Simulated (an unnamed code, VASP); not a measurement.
**Sn in VASP and in the unnamed code**

```xyz
4
Lattice="3.7871 0.0000 0.0000 -1.8936 3.2798 0.0000 0.0000 0.0000 12.2143" Properties=species:S:1:pos:R:3 pbc="T T T"
Sn    0.0000    0.0000    0.0000
Sn    0.0000    0.0000    6.1071
Sn    0.0000    2.1865    9.1607
Sn    1.8936    1.0933    3.0536
```

Alike in both runs: task relaxation of cell and atoms; functional PBEsol; k mesh 6 × 6 × 2; occupations gaussian, width 0.1 eV; no spin polarisation.

|  | VASP | unnamed code |
| --- | --- | --- |
| version | VASP 6.6.1 | unnamed code |
| potentials or method | VASP PAW PBE potentials, release 64 (Sn_d) | scalar-relativistic, plane waves, PAW |
| plane-wave cutoff (eV) | 600 | 420 |
| valence electrons in the cell | 56 | 56 |

VASP gave:

* gap on the k mesh at the Fermi level, each at its own relaxed structure (eV): none
* relaxed volume (Å³/atom): 26.31
* relaxed cell length with the largest relative difference (Å): 3.384
* energy change over the relaxation (meV/atom): -442

Problem. Estimate the unnamed code's values.

Solution. gap on the k mesh at the Fermi level, each at its own relaxed structure (eV): none; relaxed volume (Å³/atom): 26.50; relaxed cell length with the largest relative difference (Å): 3.403; energy change over the relaxation (meV/atom): -442.

A gap of «none» marks a metal or a gap that the smearing closes.

Caveats: the volume moved by over 15 %; the PAW data sets were made with another functional, which shifts forces and pressure a little (VASP).
